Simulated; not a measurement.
**Equation of state of palladium, dhcp**

All numbers below come from DFT, PBEsol, plane waves (420 eV) with PAW, scalar-relativistic. The PAW files were generated under PBE, with cores re-solved for the functional.

The cell is scaled uniformly from the relaxed one, with fractional coordinates and shape fixed. Energies are extrapolated to zero smearing, pressures are those at the given smearing. Magnetic state: spin not included.

```json
{"V (Å³/atom)": "12.855", "E − E₀ (meV/atom)": "168.9", "P (GPa)": "36.24"}
{"V (Å³/atom)": "13.439", "E − E₀ (meV/atom)": "67.2", "P (GPa)": "20.98"}
{"V (Å³/atom)": "14.024", "E − E₀ (meV/atom)": "14.6", "P (GPa)": "9.14"}
{"V (Å³/atom)": "14.608", "E − E₀ (meV/atom)": "0.0", "P (GPa)": "-0.03"}
{"V (Å³/atom)": "15.192", "E − E₀ (meV/atom)": "14.9", "P (GPa)": "-7.12"}
{"V (Å³/atom)": "15.777", "E − E₀ (meV/atom)": "52.5", "P (GPa)": "-12.57"}
{"V (Å³/atom)": "16.361", "E − E₀ (meV/atom)": "107.4", "P (GPa)": "-16.72"}
```

(1) Fit a third-order Birch-Murnaghan equation.

Answers

(1) V₀ = 14.58 Å³/atom, B₀ = 203 GPa, B₀′ = 5.4.

Time and hardware: 7 timed runs behind this (PBEsol equation of state; inputs of 4 atoms) took 2.7 to 4.4 s of wall time each (median 3.3 s), on 2 threads of Intel Xeon Platinum 8488C (Sapphire Rapids). The hosts were shared with other jobs. The program was a development build.
